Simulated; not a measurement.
# Zr started on a Ti site in cubic perovskite BaTiO3, 40 atoms, charge 0

All numbers come from an electronic-structure code (PAW, plane waves, no spin–orbit coupling) at the single k point (¼, ¼, ¼) without its symmetry partners. The atoms were relaxed with PBEsol in a fixed cell; other functionals are single points on those atoms unless said otherwise. The valence top and gap of the host come from its small cell on a dense mesh, with the band extrema sought between the mesh points, lined up by the mean potential, PBEsol gap 1.81 eV, r²SCAN gap 2.22 eV.

Cell: a = 7.940 Å, b = 7.940 Å, c = 7.940 Å, α = 90.00°, β = 90.00°, γ = 90.00°.

Nearest atoms after relaxation, from the placed atom (for vacancies from the middle of the vacant sites): O at 2.05 Å, O at 2.05 Å, O at 2.06 Å, O at 2.06 Å, O at 2.06 Å, O at 2.07 Å, Ba at 3.46 Å, Ba at 3.47 Å.

Chemical potentials μ are those of reference phases of the elements at zero temperature by the same functional (the usual solids, diamond for C, grey Sn, and the molecules H2, N2, O2, F2, Cl2, Br2 and S8).

| functional | E(defect) − E(host) − Σ nμ + q·E_VBM (eV) | monopole (eV) | alignment (eV) | formation energy at E_F = VBM (eV) | moment (μB) | wall time, shared host |
| --- | --- | --- | --- | --- | --- | --- |
| PBEsol | -0.56 | 0.00 | 0.00 | -0.56 | 0 (no spin) | 18 s (relaxation) |

Question: Estimate the formation energy and moment that r²SCAN gives on these atoms.

Answer: -0.54 eV at E_F = VBM, moment 0 (no spin).

r²SCAN one-electron levels near the gap (the ten most localised at most), from the host's valence top:

```tsv
level (eV)	spin	filling	atoms sharing it	element of the atom with most weight
-0.25	both	2.00	23.1	spread
-0.24	both	2.00	23.3	spread
-0.12	both	2.00	21.3	spread
-0.10	both	2.00	21.0	spread
-0.10	both	2.00	22.9	spread
-0.07	both	2.00	19.7	spread
```

All elements are taken at their own reference at once; growth conditions shift these energies, within the limits that competing phases set.

The ideal cubic host may itself distort, and that gain is in these energies.

The runs had no spin; a d shell or close levels can favour a state with a moment.

One k point and a cell of this size can leave errors of several tenths of an eV in such numbers.

Hardware used for the timed runs behind this: 8 threads of Arm Neoverse V2 or Intel Xeon 6975P-C, plus one NVIDIA GB300 GPU for 2 of the runs. The machines were shared with other jobs. The program was a development build.
